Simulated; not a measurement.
Input and output for SbAs (begun as NiAs type, now distorted NiAs): DFT, PBE, all-electron LAPW, scalar-relativistic. This run: single point at the cell that PAW relaxed from the NiAs type at 120 GPa.

The cell comes from a relaxation on PAW files under the same functional, begun from a prototype that needn't be the stable phase.

Command: `dft run input.yaml --threads 1 --pin off --max-ram 3584MiB --backend cpu --events-out ev --progress --plain --runs-dir out` It took 87 s on 1 thread of Arm Neoverse V1, with other jobs on the host, peak memory 0.77 GiB.

```yaml
crystal:
  lattice:
    - [2.789754073, 0.0, 0.0]
    - [-1.3948770365, 2.4159978975, 0.0]
    - [0.0, 0.0, 8.1376134975]
  atoms:
    - { symbol: Sb, position: [0.0, 0.0, 0.0] }
    - { symbol: Sb, position: [0.0, 0.0, 0.5] }
    - { symbol: As, position: [0.3333333333, 0.6666666667, 0.25] }
    - { symbol: As, position: [0.6666666667, 0.3333333333, 0.75] }
kpoints:
  mp_grid: { grid: [11, 11, 7] }
scf:
  occupations: { method: fermi_dirac, width: 0.05 }
hamiltonian:
  xc: pbe
  pseudopotentials: { kind: all_electron, lapw: { basis_error: 0.0005 } }
output:
  forces: true
  stress: true
  eigenvalues: true
  populations: true
```

Output:

```
Sb: projections on atomic orbitals take those of the free atom 1s2 2s2 2p6 3s2 3p6 3d10 4s2 4p6 4d10 5s2 5p3, of charge +0.00 (hamiltonian.pseudopotentials.projection_atoms)
As: projections on atomic orbitals take those of the free atom 1s2 2s2 2p6 3s2 3p6 3d10 4s2 4p3, of charge +0.00 (hamiltonian.pseudopotentials.projection_atoms)
LAPW: plane waves up to 9.009 Å⁻¹, error target 5.0e-4 eV per atom; small_component_spin mean_spin; As in spheres of 1.262 Å, 23 of its electrons in bands, Dirac shells []; Sb in spheres of 1.332 Å, 23 of its electrons in bands, Dirac shells [] (how accurate: hamiltonian.pseudopotentials.lapw.basis_error, Limitations)
Engine: dft
Pseudopotentials: kind: all_electron
Pseudopotential: Sb, LAPW, valence charge 23, lapw/all_electron/scalar/gaussian/Sb, Koelling and Harmon's equation, gaussian nucleus
Pseudopotential: As, LAPW, valence charge 23, lapw/all_electron/scalar/gaussian/As, Koelling and Harmon's equation, gaussian nucleus
Functional definition: PBE
  parameter kappa = 0.804
  parameter beta = 0.06672455060314922
  exchange = pbe_x(kappa = kappa, mu = beta*pi^2/3)
  correlation = pbe_c(beta = beta)
Crystal: 4 atoms, lattice volume = 54.848 Å³
Basis set: ecut = 309.202938874646 eV, 647 PW (Γ), exchange–correlation at level 2
Bands: 56, of which v1, the nominal top of the filled ones, is band 46 counted from 1 (45 counted from 0)
Symmetry: 24 space group operations
Space group: P63/mmc (ITA 194), of the structure as read, at distance tolerance 3.8e-5 Å
k-points: 64 of 847
Non-local potential: Sb, projectors of the file, none
Non-local potential: As, projectors of the file, none
Initial density: superposition of atomic densities (chi_scale 0.1, normalization cell, long waves kept (reshape's long-wave potential 0.00 eV rms))
Initial wavefunctions: plane waves of lowest kinetic energy (no species holds an atomic orbital)
Functional: x = pbe(κ = 0.804, μ = 0.2195149727645171), c = pbe(β = 0.06672455060314922)
iter 1 solved again at ethr=2.26e-4 eV; its pass at ethr=1.00e-1 eV (dr2=2.08e-1 eV) is discarded
SCF iter   1: F=—  HF=-475773.618076 eV  |F-HF|=—  |Δ(HF+E_count)|=         —  Δρ=1.53e-2  dr2=2.07e-1  ethr=2.26e-4  ⟨swp⟩=3.0  Hψ=24171  notcnv=0
preconditioner: auto → Kerker (q_TF=auto, 2.974 Å⁻¹)  [metal: Δε(μ)=0.042 eV  Ē_g=30.599 eV  σ=0.050 eV  W_gap=0.20  n_scr=24 (ndim 8)  ℏωp=38.8 eV  f_vac=0.000  D(μ)=1.77/eV (n_scr^D=6)]
SCF iter   2: F=—  HF=-475773.533653 eV  |F-HF|=—  |Δ(HF+E_count)|=   8.44e-2  Δρ=9.32e-3  dr2=7.50e-2  ethr=2.25e-4  ⟨swp⟩=2.0  Hψ=10864  notcnv=0
SCF iter   3: F=—  HF=-475773.515036 eV  |F-HF|=—  |Δ(HF+E_count)|=   1.86e-2  Δρ=4.31e-3  dr2=1.70e-2  ethr=8.15e-5  ⟨swp⟩=2.0  Hψ=10585  notcnv=0
SCF iter   4: F=—  HF=-475773.512254 eV  |F-HF|=—  |Δ(HF+E_count)|=   2.78e-3  Δρ=1.75e-3  dr2=2.98e-3  ethr=1.85e-5  ⟨swp⟩=2.0  Hψ=10273  notcnv=0
iter 5 solved again at ethr=4.86e-8 eV; its pass at ethr=3.24e-6 eV (dr2=4.47e-5 eV) is discarded
SCF iter   5: F=—  HF=-475773.511781 eV  |F-HF|=—  |Δ(HF+E_count)|=   4.73e-4  Δρ=3.37e-4  dr2=4.47e-5  ethr=4.86e-8  ⟨swp⟩=2.0  Hψ=17546  notcnv=0
SCF iter   6: F=—  HF=-475773.511661 eV  |F-HF|=—  |Δ(HF+E_count)|=   1.20e-4  Δρ=2.59e-4  dr2=4.79e-5  ethr=4.85e-8  ⟨swp⟩=2.0  Hψ=10251  notcnv=0
SCF iter   7: F=—  HF=-475773.511657 eV  |F-HF|=—  |Δ(HF+E_count)|=   4.64e-6  Δρ=8.76e-5  dr2=5.70e-6  ethr=4.85e-8  ⟨swp⟩=2.0  Hψ=10251  notcnv=0
SCF iter   8: F=—  HF=-475773.511656 eV  |F-HF|=—  |Δ(HF+E_count)|=   6.64e-7  Δρ=1.81e-5  dr2=1.78e-7  ethr=6.20e-9  ⟨swp⟩=2.0  Hψ=10251  notcnv=0
SCF iter   9: F=-475773.511656 eV  HF=-475773.511656 eV  |F-HF|=8.73e-9  |Δ(HF+E_count)|=   4.96e-8  Δρ=4.12e-6  dr2=1.45e-8  ethr=1.94e-10  ⟨swp⟩=2.0  Hψ=10251  notcnv=0
SCF 1 converged in 9 iterations: F = -475773.511656 eV  dr2 = 1.45e-8
SCF converged after 9 iterations
Free energy (F): -475773.511656 eV
Harris-Foulkes:  -475773.511656 eV  (|F-HF|=8.73e-9)
Internal energy: -475773.496604 eV  (E = F + TS)
E sigma→0 (E₀):  -475773.504130 eV
Entropy (-TS):   -0.015052 eV (-3.763 meV/atom)
Fermi energy:    26.334699 eV
--- Per-component energies (eV) ---
  E_band       = -3122.356949
  E_kinetic    = 497645.559119
  E_xc         = -13876.458340
  E_electrostatic = -959542.597383  (all electrons and nuclei)
  E_smearing   = -0.015052  (= −TS)
  E_closure    = 0.000000  (closes the sum)
  E_atoms      = -475766.646789  (free atoms, spherical and without spin; not in F)
  Σ components = -475773.511656   (vs F -475773.511656, Δ=0.00e0)
  Basis errors (estimates in eV, not in F): energy 1.3e-4 per atom: plane waves 1.2e-4 (6.2e-5 summed), levels above the bands 4.0e-95, relativity 4.9e-8, radial functions 9.7e-6, core shells 7.0e-8; eigenvalues (radial functions only) 1.9e-6; not estimated: angular momenta, meshes, grids; target (lapw.basis_error) 5.0e-4; muffin-tin radii As 1.262 Å, Sb 1.332 Å
--- Forces (eV/Å), atoms counted from 1 ---
  atom   1  Sb    -0.00000000     0.00000000    -0.00000000
  atom   2  Sb    -0.00000000    -0.00000000     0.00000000
  atom   3  As    -0.00000000     0.00000000     0.00000000
  atom   4  As    -0.00000000    -0.00000000     0.00000000
  max |Σ_I F_I| component: 4.63e-18 eV/Å
--- Stress (GPa, compression-positive) ---
      119.946764       0.000000       0.000000
        0.000000     119.946764       0.000000
        0.000000       0.000000     119.958643
  P = ⅓ Tr σ = 119.9507 GPa (1199.507 kbar)
--- Band table (eV; the first three rows and the last of 64) ---
  k-point 0: bands = ["-159.7455", "-159.7455", "-118.8421", "-118.8421", "-103.1557", "-103.1557", "-103.1121", "-103.1121", "-103.1121", "-103.1121", "-71.8427", "-71.8427", "-71.8419", "-71.8419", "-71.8419", "-71.8419", "-10.2756", "-10.2729", "-10.2183", "-10.2183", "-10.2150", "-10.2150", "-10.2063", "-10.2063", "-10.2052", "-10.2052", "-4.0503", "-4.0291", "-3.9793", "-3.9793", "-3.9757", "-3.9757", "-3.7075", "-3.7075", "-3.7039", "-3.7039", "6.7573", "9.1155", "9.2594", "16.3962", "16.6660", "28.2013", "28.3339", "30.4827", "30.4827", "31.1526", "31.1526", "34.2833", "34.5901", "34.5901", "34.7310", "34.7310", "34.9659", "37.1277", "37.4623", "37.4937"]
  k-point 1: bands = ["-159.7455", "-159.7455", "-118.8421", "-118.8421", "-103.1557", "-103.1557", "-103.1121", "-103.1121", "-103.1121", "-103.1121", "-71.8427", "-71.8427", "-71.8419", "-71.8419", "-71.8419", "-71.8419", "-10.2754", "-10.2731", "-10.2182", "-10.2182", "-10.2152", "-10.2152", "-10.2063", "-10.2063", "-10.2052", "-10.2052", "-4.0492", "-4.0302", "-3.9792", "-3.9792", "-3.9759", "-3.9759", "-3.7073", "-3.7073", "-3.7040", "-3.7040", "6.8063", "8.5352", "9.9414", "15.1849", "17.9685", "26.3688", "30.2184", "30.5123", "30.5123", "31.1155", "31.1155", "34.3116", "34.5821", "34.5821", "34.6975", "34.6975", "34.9155", "37.1485", "37.4747", "37.6722"]
  k-point 2: bands = ["-159.7455", "-159.7455", "-118.8421", "-118.8421", "-103.1557", "-103.1557", "-103.1121", "-103.1121", "-103.1121", "-103.1121", "-71.8427", "-71.8427", "-71.8419", "-71.8419", "-71.8419", "-71.8419", "-10.2751", "-10.2734", "-10.2177", "-10.2177", "-10.2157", "-10.2157", "-10.2061", "-10.2061", "-10.2054", "-10.2054", "-4.0463", "-4.0331", "-3.9787", "-3.9787", "-3.9764", "-3.9764", "-3.7068", "-3.7068", "-3.7045", "-3.7045", "6.9535", "7.9900", "10.7911", "13.9424", "19.4845", "24.5354", "30.5970", "30.5970", "31.0137", "31.0137", "32.1972", "34.3982", "34.5654", "34.5654", "34.6296", "34.6296", "34.7855", "37.0990", "37.5054", "38.1623"]
  k-point 63: bands = ["-159.7454", "-159.7454", "-118.8400", "-118.8400", "-103.1556", "-103.1556", "-103.1132", "-103.1132", "-103.1130", "-103.1130", "-71.8606", "-71.8606", "-71.8563", "-71.8563", "-71.8402", "-71.8402", "-10.2499", "-10.2492", "-10.2417", "-10.2415", "-10.2321", "-10.2319", "-10.1802", "-10.1799", "-10.1591", "-10.1590", "-3.9271", "-3.9245", "-3.8696", "-3.8693", "-3.8649", "-3.8622", "-3.7204", "-3.7203", "-3.7181", "-3.7134", "14.6970", "14.7677", "16.2530", "16.4027", "18.3093", "18.6379", "20.2378", "20.6844", "21.3681", "21.6433", "22.7977", "23.7505", "28.6379", "28.7925", "30.4925", "31.5029", "32.9284", "33.6868", "39.8365", "40.0086"]
--- Löwdin populations: 4 sites ---
  site symbol       q [e]
     0     Sb     50.6330
     1     Sb     50.6330
     2     As     33.1259
     3     As     33.1259
  spilling = 0.002871 (of n_electrons = 168.000000)
```

populations.tsv:

```
# site	symbol	l	j	q
# orbitals = lowdin
# n_electrons = 168.000000
# spilling = 0.002871
# projection_atom_Sb: 1s2 2s2 2p6 3s2 3p6 3d10 4s2 4p6 4d10 5s2 5p3
# projection_atom_As: 1s2 2s2 2p6 3s2 3p6 3d10 4s2 4p3
0	Sb	0_1S	-	1.999999
0	Sb	0_2S	-	1.999943
0	Sb	0_3S	-	1.999154
0	Sb	0_4S	-	1.989079
0	Sb	0_5S	-	1.623494
0	Sb	1_2P	-	5.999999
0	Sb	1_3P	-	5.999914
0	Sb	1_4P	-	5.991429
0	Sb	1_5P	-	3.037651
0	Sb	2_3D	-	9.999999
0	Sb	2_4D	-	9.992333
1	Sb	0_1S	-	1.999999
1	Sb	0_2S	-	1.999943
1	Sb	0_3S	-	1.999154
1	Sb	0_4S	-	1.989079
1	Sb	0_5S	-	1.623494
1	Sb	1_2P	-	5.999999
1	Sb	1_3P	-	5.999914
1	Sb	1_4P	-	5.991429
1	Sb	1_5P	-	3.037651
1	Sb	2_3D	-	9.999999
1	Sb	2_4D	-	9.992333
2	As	0_1S	-	1.999995
2	As	0_2S	-	1.999753
2	As	0_3S	-	1.994685
2	As	0_4S	-	1.769672
2	As	1_2P	-	5.999992
2	As	1_3P	-	5.997420
2	As	1_4P	-	3.366146
2	As	2_3D	-	9.998199
3	As	0_1S	-	1.999995
3	As	0_2S	-	1.999753
3	As	0_3S	-	1.994685
3	As	0_4S	-	1.769672
3	As	1_2P	-	5.999992
3	As	1_3P	-	5.997420
3	As	1_4P	-	3.366146
3	As	2_3D	-	9.998199
```

Next run (single point at the cell that PAW relaxed from the anti NiAs type at 120 GPa), as changes to the input before:

```diff
   lattice:
-    - [2.789754073, 0.0, 0.0]
-    - [-1.3948770365, 2.4159978975, 0.0]
-    - [0.0, 0.0, 8.1376134975]
+    - [2.7620872679, 0.0, 0.0]
+    - [-1.3810436339, 2.3920377414, 0.0]
+    - [0.0, 0.0, 8.3063065938]
   atoms:
-    - { symbol: Sb, position: [0.0, 0.0, 0.0] }
-    - { symbol: Sb, position: [0.0, 0.0, 0.5] }
-    - { symbol: As, position: [0.3333333333, 0.6666666667, 0.25] }
-    - { symbol: As, position: [0.6666666667, 0.3333333333, 0.75] }
+    - { symbol: As, position: [0.0, 0.0, 0.0] }
+    - { symbol: As, position: [0.0, 0.0, 0.5] }
+    - { symbol: Sb, position: [0.3333333333, 0.6666666667, 0.25] }
+    - { symbol: Sb, position: [0.6666666667, 0.3333333333, 0.75] }
 kpoints:
```

Command: `dft run input.yaml --threads 1 --pin off --max-ram 3584MiB --backend cpu --events-out ev --progress --plain --runs-dir out` It took 87 s on 1 thread of Arm Neoverse V1, with other jobs on the host, peak memory 0.76 GiB.

Results part of the output:

```
SCF 1 converged in 9 iterations: F = -475773.594150 eV  dr2 = 1.46e-8
SCF converged after 9 iterations
Free energy (F): -475773.594150 eV
Harris-Foulkes:  -475773.594150 eV  (|F-HF|=8.03e-9)
Internal energy: -475773.579889 eV  (E = F + TS)
E sigma→0 (E₀):  -475773.587020 eV
Entropy (-TS):   -0.014261 eV (-3.565 meV/atom)
Fermi energy:    26.335422 eV
--- Per-component energies (eV) ---
  E_band       = -3121.769662
  E_kinetic    = 497645.874221
  E_xc         = -13876.386689
  E_electrostatic = -959543.067422  (all electrons and nuclei)
  E_smearing   = -0.014261  (= −TS)
  E_closure    = 0.000000  (closes the sum)
  E_atoms      = -475766.646789  (free atoms, spherical and without spin; not in F)
  Σ components = -475773.594150   (vs F -475773.594150, Δ=0.00e0)
[... lines left out ...]
--- Stress (GPa, compression-positive) ---
      119.950356       0.000000       0.000000
        0.000000     119.950356       0.000000
        0.000000       0.000000     119.945906
  P = ⅓ Tr σ = 119.9489 GPa (1199.489 kbar)
--- Band table (eV; the first three rows and the last of 64) ---
  k-point 0: bands = ["-159.7141", "-159.7141", "-118.8590", "-118.8590", "-103.1064", "-103.1064", "-103.0889", "-103.0889", "-103.0889", "-103.0889", "-71.8704", "-71.8704", "-71.8529", "-71.8529", "-71.8529", "-71.8529", "-10.2320", "-10.2290", "-10.1914", "-10.1914", "-10.1898", "-10.1898", "-10.1720", "-10.1720", "-10.1716", "-10.1716", "-4.0954", "-4.0813", "-4.0058", "-4.0058", "-4.0033", "-4.0033", "-3.7181", "-3.7181", "-3.7135", "-3.7135", "6.7681", "9.0633", "9.1417", "16.1087", "16.2079", "27.3840", "27.4930", "31.0243", "31.0243", "31.6713", "31.6713", "34.1297", "34.1297", "34.6425", "35.5749", "36.3728", "36.3728", "37.7918", "38.1059", "38.1059"]
  k-point 1: bands = ["-159.7141", "-159.7141", "-118.8590", "-118.8590", "-103.1064", "-103.1064", "-103.0889", "-103.0889", "-103.0889", "-103.0889", "-71.8704", "-71.8704", "-71.8529", "-71.8529", "-71.8529", "-71.8529", "-10.2318", "-10.2292", "-10.1913", "-10.1913", "-10.1898", "-10.1898", "-10.1720", "-10.1720", "-10.1716", "-10.1716", "-4.0947", "-4.0820", "-4.0057", "-4.0057", "-4.0034", "-4.0034", "-3.7179", "-3.7179", "-3.7137", "-3.7137", "6.8153", "8.4784", "9.8242", "14.8690", "17.5357", "25.6183", "29.3012", "31.0478", "31.0478", "31.6249", "31.6249", "34.2227", "34.2227", "34.6398", "35.5395", "36.1741", "36.1741", "37.8931", "38.1028", "38.2814"]
  k-point 2: bands = ["-159.7141", "-159.7141", "-118.8590", "-118.8590", "-103.1064", "-103.1064", "-103.0889", "-103.0889", "-103.0889", "-103.0889", "-71.8704", "-71.8704", "-71.8529", "-71.8529", "-71.8529", "-71.8529", "-10.2314", "-10.2296", "-10.1911", "-10.1911", "-10.1901", "-10.1901", "-10.1720", "-10.1720", "-10.1717", "-10.1717", "-4.0928", "-4.0839", "-4.0053", "-4.0053", "-4.0038", "-4.0038", "-3.7172", "-3.7172", "-3.7143", "-3.7143", "6.9568", "7.9535", "10.6416", "13.6717", "18.9970", "23.8569", "31.1168", "31.1168", "31.1736", "31.5078", "31.5078", "34.4782", "34.4782", "34.5954", "35.4699", "35.7524", "35.7524", "37.2568", "38.1451", "38.3435"]
  k-point 63: bands = ["-159.7140", "-159.7140", "-118.8565", "-118.8565", "-103.1062", "-103.1062", "-103.0903", "-103.0903", "-103.0900", "-103.0900", "-71.8745", "-71.8745", "-71.8694", "-71.8694", "-71.8675", "-71.8675", "-10.2115", "-10.2114", "-10.2013", "-10.2011", "-10.1852", "-10.1851", "-10.1577", "-10.1576", "-10.1371", "-10.1370", "-3.9437", "-3.9430", "-3.9011", "-3.9010", "-3.8817", "-3.8808", "-3.7348", "-3.7343", "-3.7286", "-3.7281", "14.7293", "15.0327", "16.4833", "16.7826", "18.6572", "18.8832", "19.5015", "20.2389", "21.1561", "21.8878", "23.2695", "24.0941", "27.5668", "28.7434", "29.7989", "30.3662", "33.2509", "33.9560", "40.1469", "40.1691"]
--- Löwdin populations: 4 sites ---
  site symbol       q [e]
     0     As     33.1430
     1     As     33.1430
     2     Sb     50.6116
     3     Sb     50.6116
  spilling = 0.002921 (of n_electrons = 168.000000)
```

Spin–orbit coupling is left out, which matters for the heavy atoms.
